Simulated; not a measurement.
The system is CoP.

```
Co P
1.0
     2.73911    0.00000    0.00000
     0.00000    2.73911    0.00000
     0.00000    0.00000    2.96042
Co P
1 1
Cartesian
  0.0000 0.0000 0.0000
  1.3696 1.3696 1.4802
```

The cell was built by a generator and needn't be a form met in nature.

Base run:

| Property | Result |
| --- | --- |
| Program | unnamed code |
| Functional | PBE |
| Potentials or basis | built-in PAW |
| Cutoff | 420 eV (not typed: the program's choice for these potentials) |
| k mesh | 8 × 8 × 8 |
| Occupations | fermi-dirac, width 0.05 eV |
| Spin | collinear spin, ferromagnetic start |
| Starting moments | [2.5, 0.0] μB |
| Fixed moment | 2.5 μB |

Its results: pressure 22.0 GPa; site moments Co +1.96; P +0.37 μB.

After a change of settings the same cell gave: pressure 4.3 GPa; site moments Co +0.95; P +0.06 μB. Which change was it?
A. fixed moment from 2.5 μB to 1 μB; moments at the start from [2.5, 0.0] to [1.0, 0.0]
B. fixed moment from 2.5 μB to 2 μB; moments at the start from [2.5, 0.0] to [2.0, 0.0]
C. fixed moment from 2.5 μB to 3 μB; moments at the start from [2.5, 0.0] to [3.0, 0.0]
D. fixed moment from 2.5 μB to 4 μB; moments at the start from [2.5, 0.0] to [4.0, 0.0]

A.

Caveats: the total moment is fixed, so each spin has its own Fermi level; a cell with one magnetic atom can't hold antiferromagnetic order, which such compounds often take; the thresholds are loose for stress.

Run times: 7 timed runs behind this (PBE single point; inputs of 2 atoms) took 1.8 to 2.2 s of wall time each (median 1.9 s), on 2 threads of Arm Neoverse V2. Launch command: `dft run input.yaml --threads 2 --pin off --max-ram 5632MiB --backend cpu --events-out ev --progress --plain --runs-dir out`. The hosts were shared with other jobs. The program was a development build.
